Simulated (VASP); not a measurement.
## MgSe in VASP 6.6.1, single-point calculation

INCAR

```
IBRION = -1
LWAVE = .FALSE.
ENCUT = 520
EDIFF = 1E-7
LREAL = .FALSE.
ISIF = 2
BMIX = 0.5
SIGMA = 0.02
PREC = Accurate
NSW = 0
ISMEAR = -1
ALGO = Fast
LCHARG = .FALSE.
NELM = 74
NBANDS = 11
LASPH = .TRUE.
GGA = PE
```

KPOINTS

```
KPOINTS created by Atomic Simulation Environment
0
Gamma
8 8 8
0 0 0
```

POSCAR

```
Mg Se
 1.0000000000000000
     0.0000000000000000    2.9438060713000000    3.0133381735999998
     2.9438060713000000    0.0000000000000000    3.0133381735999998
     2.9438060713000000    2.9438060713000000    0.0000000000000000
 Mg  Se
   1   1
Cartesian
  0.0000000000000000  0.0000000000000000  0.0000000000000000
  1.4719030356500000  1.4719030356500000  1.5066690867999999
```

The recommended PBE PAW datasets give the neutral cell 8 valence electrons.

Command

```
mpirun -np 1 vasp_std
```

**Question.** Predict the outcome of this run.

**Answer.** It converged. Results: gap between bands v and c on the k mesh 2.64 eV; least direct gap on the k mesh 2.64 eV; pressure 1.4 GPa. Band v is the last that the valence electrons fill when counted band by band, and c is the next.

OSZICAR

```
N       E                     dE             d eps       ncg     rms          rms(c)
DAV:   1     0.235671536067E+02    0.23567E+02   -0.32068E+03  1314   0.558E+02
DAV:   2    -0.610918729915E+01   -0.29676E+02   -0.28578E+02  1565   0.941E+01
DAV:   3    -0.785163406583E+01   -0.17424E+01   -0.17403E+01  1609   0.247E+01
DAV:   4    -0.786288876643E+01   -0.11255E-01   -0.11254E-01  1521   0.236E+00
DAV:   5    -0.786298430201E+01   -0.95536E-04   -0.95535E-04  1577   0.212E-01    0.300E+00
RMM:   6    -0.751708324816E+01    0.34590E+00   -0.41847E-01  1300   0.268E+00    0.184E+00
RMM:   7    -0.750930132466E+01    0.77819E-02   -0.12432E-01  1352   0.162E+00    0.110E+00
RMM:   8    -0.751311546750E+01   -0.38141E-02   -0.11585E-02  1366   0.683E-01    0.344E-01
RMM:   9    -0.751185199804E+01    0.12635E-02   -0.21906E-03  1493   0.235E-01    0.108E-01
RMM:  10    -0.751197114233E+01   -0.11914E-03   -0.60267E-04  1559   0.131E-01    0.150E-01
RMM:  11    -0.751191203041E+01    0.59112E-04   -0.73824E-05  1516   0.531E-02    0.190E-02
RMM:  12    -0.751191102202E+01    0.10084E-05   -0.10033E-05  1595   0.216E-02    0.934E-03
RMM:  13    -0.751191046951E+01    0.55251E-06   -0.13060E-06  1549   0.760E-03    0.813E-03
RMM:  14    -0.751191051490E+01   -0.45383E-07   -0.63543E-07  1557   0.429E-03
   1 F= -.75119105E+01 E0= -.75119105E+01  d E =-.167713E-11
```

On sound settings PBE gives a gap of 2.64 eV on its mesh and a pressure of 1.4 GPa for the intended cell.

The VASP run behind this (2 atoms in its input) took 20 s of wall time on one MPI rank of Intel Xeon Platinum 8488C. The host was shared with other jobs, which can slow a run.
